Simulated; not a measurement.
# Relaxing silicon (omega (AlB2-type))

Level of theory: DFT, PBEsol, plane waves (420 eV) with PAW, scalar-relativistic. The PAW files were generated under PBE, with cores re-solved for the functional.

k-point mesh 8×8×12, Fermi-Dirac smearing 0.1 eV, no spin polarisation. Cell and atoms relax.

Starting structure:

```xyz
3
Lattice="4.3943 0.0000 0.0000 -2.1971 3.8056 0.0000 0.0000 0.0000 2.6937" Properties=species:S:1:pos:R:3 pbc="T T T"
Si    0.0000    0.0000    0.0000
Si    0.0000    2.5370    1.3469
Si    2.1971    1.2685    1.3469
```

Question: What cell does the relaxation end in?

Answer: P6/mmm with a = 4.431 Å, c = 2.546 Å (c/a = 0.575); 14.43 Å³ per atom against 15.02 at the start (-3.9 %).

Question: How much energy does the relaxation gain?

Answer: 23.9 meV per atom.

The PBEsol relaxation behind this (3 atoms in its input) took 10 s of wall time on 2 threads of Arm Neoverse V1. The host was shared with other jobs. The program was a development build.
